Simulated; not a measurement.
Method: DFT PBE, scalar-relativistic, plane waves, PAW. Settings: cutoff 420 eV, Γ-centred meshes spaced at most about 0.3 Å⁻¹, and about 0.25 Å⁻¹ or finer for metals (2π included), Gaussian smearing. No spin polarisation.

Temperature and zero-point effects are left out.

Compare these two cells of MgCd3Te2, each relaxed at this level.

A.

```cif
data_structure
_symmetry_space_group_name_H-M 'P6/mmm'
_symmetry_Int_Tables_number 191
_cell_length_a 7.4840
_cell_length_b 7.4840
_cell_length_c 4.2270
_cell_angle_alpha 90.000
_cell_angle_beta 90.000
_cell_angle_gamma 120.000
_cell_volume 205.03
loop_
_atom_site_label
_atom_site_type_symbol
_atom_site_symmetry_multiplicity
_atom_site_Wyckoff_symbol
_atom_site_fract_x
_atom_site_fract_y
_atom_site_fract_z
_atom_site_occupancy
Mg1 Mg 1 a 0.00000 0.00000 0.00000 1
Cd1 Cd 3 g 0.50000 0.00000 0.50000 1
Te1 Te 2 c 0.33333 0.66667 0.00000 1
```

B.

```cif
data_structure
_symmetry_space_group_name_H-M 'R-3m:H'
_symmetry_Int_Tables_number 166
_cell_length_a 5.4363
_cell_length_b 5.4363
_cell_length_c 19.9323
_cell_angle_alpha 90.000
_cell_angle_beta 90.000
_cell_angle_gamma 120.000
_cell_volume 510.15
loop_
_atom_site_label
_atom_site_type_symbol
_atom_site_symmetry_multiplicity
_atom_site_Wyckoff_symbol
_atom_site_fract_x
_atom_site_fract_y
_atom_site_fract_z
_atom_site_occupancy
Mg1 Mg 3 a 0.00000 0.00000 0.00000 1
Cd1 Cd 9 d 0.83333 0.16667 0.16667 1
Te1 Te 6 c 0.33333 0.66667 0.27750 1
```

Task: Which is lower in energy, and by how much?

Result: B is lower, by 167 meV/atom. A has space group P6/mmm (No. 191), 34.2 Å³/atom and no gap on its mesh; B has space group R-3m (No. 166), 28.3 Å³/atom and no gap. Counting Te atoms around Cd and Mg (those within 1.25 times the shortest such distance or 1.15 times the sum of covalent radii, 1.27 where that leaves under three; the shortest distance is added where it exceeds 1.18 times the sum of covalent radii), A has Mg 6 from 4.3 Å, Cd 4 and B has Mg 6 from 3.3 Å, Cd 4 from 3.5 Å. The denser one is the lower, and pressure would at first widen the difference. Both come from invented guesses.

Spin–orbit coupling, which can matter for Te, is left out. Cells relaxed within their symmetry can be saddle points.
